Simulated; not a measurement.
**An O vacancy next to H started in the widest void in α-quartz SiO2, 72 atoms, charge +1**

All numbers come from an electronic-structure code (PAW, plane waves, no spin–orbit coupling) at the single k point (¼, ¼, ¼) without its symmetry partners. The atoms were relaxed with PBEsol in a fixed cell; other functionals are single points on those atoms unless said otherwise. The valence top and gap of the host come from its small cell on a dense mesh, with the band extrema sought between the mesh points, lined up by the mean potential, PBEsol gap 5.72 eV, HSE06 gap 7.67 eV, r²SCAN gap 6.49 eV. The charge correction uses an assumed dielectric constant of 4.5.

Cell: a = 9.902 Å, b = 9.902 Å, c = 10.886 Å, α = 90.00°, β = 90.00°, γ = 120.00°.

Nearest atoms after relaxation, from the placed atom (for vacancies from the middle of the vacant sites): Si at 1.65 Å, Si at 1.69 Å, O at 2.52 Å, O at 2.54 Å, O at 2.55 Å, O at 2.55 Å, O at 2.56 Å, O at 2.58 Å.

Chemical potentials μ are those of reference phases of the elements at zero temperature by the same functional (the usual solids, diamond for C, grey Sn, and the molecules H2, N2, O2, F2, Cl2, Br2 and S8).

| functional | E(defect) − E(host) − Σ nμ + q·E_VBM (eV) | monopole (eV) | alignment (eV) | formation energy at E_F = VBM (eV) | moment (μB) | wall time, shared host |
| --- | --- | --- | --- | --- | --- | --- |
| PBEsol | 2.71 | 0.47 | -0.12 | 3.06 | 0 (no spin) | 14 s on NVIDIA GB300 (relaxation) |

Q: Estimate the formation energy and moment that HSE06 gives on these atoms.

A: 2.10 eV at E_F = VBM (1.74 eV before the monopole term 0.47 eV and the alignment -0.11 eV), moment 0 (no spin). r²SCAN gives 3.06 eV.

HSE06 one-electron levels near the gap (the ten most localised at most), from the host's valence top, not corrected for the charge's images:

```csv
level (eV),spin,filling,atoms sharing it,element of the atom with most weight
-0.27,both,2.00,29.2,spread
-0.27,both,2.00,33.8,spread
-0.23,both,2.00,29.6,spread
-0.19,both,2.00,27.0,spread
-0.16,both,2.00,30.8,spread
-0.05,both,2.00,34.4,spread
-0.02,both,2.00,26.6,spread
0.02,both,2.00,34.4,spread
0.07,both,2.00,28.1,spread
6.37,both,0.00,6.2,H
```

r²SCAN one-electron levels near the gap (the ten most localised at most), from the host's valence top, not corrected for the charge's images:

| level (eV) | spin | filling | atoms sharing it | element of the atom with most weight |
| --- | --- | --- | --- | --- |
| -0.25 | both | 2.00 | 35.1 | spread |
| -0.21 | both | 2.00 | 29.5 | spread |
| -0.17 | both | 2.00 | 27.1 | spread |
| -0.15 | both | 2.00 | 30.3 | spread |
| -0.04 | both | 2.00 | 34.1 | spread |
| -0.02 | both | 2.00 | 26.3 | spread |
| 0.03 | both | 2.00 | 34.4 | spread |
| 0.06 | both | 2.00 | 34.6 | spread |
| 0.08 | both | 2.00 | 28.1 | spread |
| 5.21 | both | 0.00 | 6.2 | H |

All elements are taken at their own reference at once; growth conditions shift these energies, within the limits that competing phases set.

One k point and a cell of this size can leave errors of several tenths of an eV in such numbers.
